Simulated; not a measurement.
Theory: DFT PBE, scalar-relativistic, plane waves, PAW. All cells share a 420 eV cutoff and Γ-centred k meshes spaced at most about 0.3 Å⁻¹ (about 0.25 or finer for metals, 2π included). No spin polarisation.

Temperature and zero-point effects are left out.

Question: Which of these relaxed structures of Sr₅AlO₂ is the lowest in energy?
A.

```cif
data_structure
_symmetry_space_group_name_H-M 'Pmm2'
_symmetry_Int_Tables_number 25
_cell_length_a 4.3251
_cell_length_b 5.2195
_cell_length_c 11.0542
_cell_angle_alpha 90.000
_cell_angle_beta 90.000
_cell_angle_gamma 90.000
_cell_volume 249.54
loop_
_atom_site_label
_atom_site_type_symbol
_atom_site_symmetry_multiplicity
_atom_site_Wyckoff_symbol
_atom_site_fract_x
_atom_site_fract_y
_atom_site_fract_z
_atom_site_occupancy
Sr1 Sr 1 a 0.00000 0.00000 0.32073 1
Sr2 Sr 1 b 0.00000 0.50000 0.78154 1
Sr3 Sr 1 d 0.50000 0.50000 0.43661 1
Sr4 Sr 1 c 0.50000 0.00000 0.64345 1
Sr5 Sr 1 c 0.50000 0.00000 0.02694 1
Al1 Al 1 b 0.00000 0.50000 0.11982 1
O1 O 1 d 0.50000 0.50000 0.66023 1
O2 O 1 c 0.50000 0.00000 0.42868 1
```

B.

```cif
data_structure
_symmetry_space_group_name_H-M 'I4/m'
_symmetry_Int_Tables_number 87
_cell_length_a 9.7528
_cell_length_b 9.7528
_cell_length_c 6.4562
_cell_angle_alpha 90.000
_cell_angle_beta 90.000
_cell_angle_gamma 90.000
_cell_volume 614.09
loop_
_atom_site_label
_atom_site_type_symbol
_atom_site_symmetry_multiplicity
_atom_site_Wyckoff_symbol
_atom_site_fract_x
_atom_site_fract_y
_atom_site_fract_z
_atom_site_occupancy
Sr1 Sr 8 h 0.16248 0.42377 0.50000 1
Sr2 Sr 2 b 0.00000 0.00000 0.50000 1
Al1 Al 2 a 0.00000 0.00000 0.00000 1
O1 O 4 d 0.00000 0.50000 0.25000 1
```

C.

```cif
data_structure
_symmetry_space_group_name_H-M 'P-3m1'
_symmetry_Int_Tables_number 164
_cell_length_a 3.8409
_cell_length_b 3.8409
_cell_length_c 18.2830
_cell_angle_alpha 90.000
_cell_angle_beta 90.000
_cell_angle_gamma 120.000
_cell_volume 233.59
loop_
_atom_site_label
_atom_site_type_symbol
_atom_site_symmetry_multiplicity
_atom_site_Wyckoff_symbol
_atom_site_fract_x
_atom_site_fract_y
_atom_site_fract_z
_atom_site_occupancy
Sr1 Sr 1 b 0.00000 0.00000 0.50000 1
Sr2 Sr 2 d 0.66667 0.33333 0.33935 1
Sr3 Sr 2 d 0.66667 0.33333 0.86384 1
Al1 Al 1 a 0.00000 0.00000 0.00000 1
O1 O 2 d 0.66667 0.33333 0.58069 1
```

Answer: B. The next of these, A, lies 41 meV/atom higher. Forms: B I4/m; A Pmm2; C P-3m1. Counting Al or Sr atoms around O (for each partner element, those within 1.25 times its shortest distance or 1.15 times the sum of covalent radii, where it is the nearest in units of that sum or under 1.3): B has O 4; A has O 5; C has O 6. All come from invented guesses. The lowest form computed isn't among them: it has space group Cmmm (No. 65), 27.4 Å³/atom and lies 28 meV/atom below the best shown.

The k mesh leaves some 4 meV/atom of noise in the energy of each metallic cell. In I4/m, Pmm2, P-3m1 an odd number of electrons in the primitive cell allows no gap without spin; a larger cell or a magnetic state could open one. A magnetic state wasn't ruled out in cells without spin, among them I4/m, Pmm2, P-3m1. Cells relaxed within their symmetry can be saddle points. Some types were kept out of the candidates beforehand, so the set may lack a known form.
